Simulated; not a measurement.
# Is this MoW structure a true minimum?

It was reached by relaxing an invented guess, and it needn't be the stable form of this composition.

All numbers below come from DFT PBE, scalar-relativistic, plane waves, PAW. Cutoff 420 eV; k points 18×18×18 on the computed 2-atom cell (Γ-centred); Gaussian smearing, width 0.10 eV; no spin polarisation.

The cell below (2 atoms, space group Pm-3m (No. 221)) is relaxed within its symmetry.

```yaml
crystal:
  lattice:
    - [3.17175, 0.00000, 0.00000]
    - [0.00000, 3.17175, 0.00000]
    - [0.00000, 0.00000, 3.17175]
  atoms:
    - { symbol: Mo, position: [0.00000, 0.00000, 0.00000] }
    - { symbol: W, position: [0.50000, 0.50000, 0.50000] }
```

For the test a repeat of it with 8 atoms (edges 3.17, 6.34, 6.34 Å) was strained at random (σ = 1.5 % a component), the atoms were moved at random (σ = 0.15 Å), and all was relaxed again on a coarse 8×4×4 mesh (in the run’s order of axes) with 0.20 eV smearing, with no symmetry imposed.

Spin–orbit coupling, which can matter for W, is left out.

Problem. Is the structure stable against such a distortion?

Solution. It returns, within 1 meV/atom of the unmoved cell on that mesh and with the same symmetry when read at 0.1 Å. No instability shows in this cell; modes of other wave vectors, which need another repeat, aren't tested.

Wall-clock times, where recorded: PBE single point (8 atoms), 5.8 s; PBE cell relaxation (2 runs, 2 to 8 atoms), 14 s to 2 min each. They ran on one thread of Intel Xeon 6975P-C (Granite Rapids). Each time covers all that its run computed. The hosts were shared with other jobs. The program was a development build.
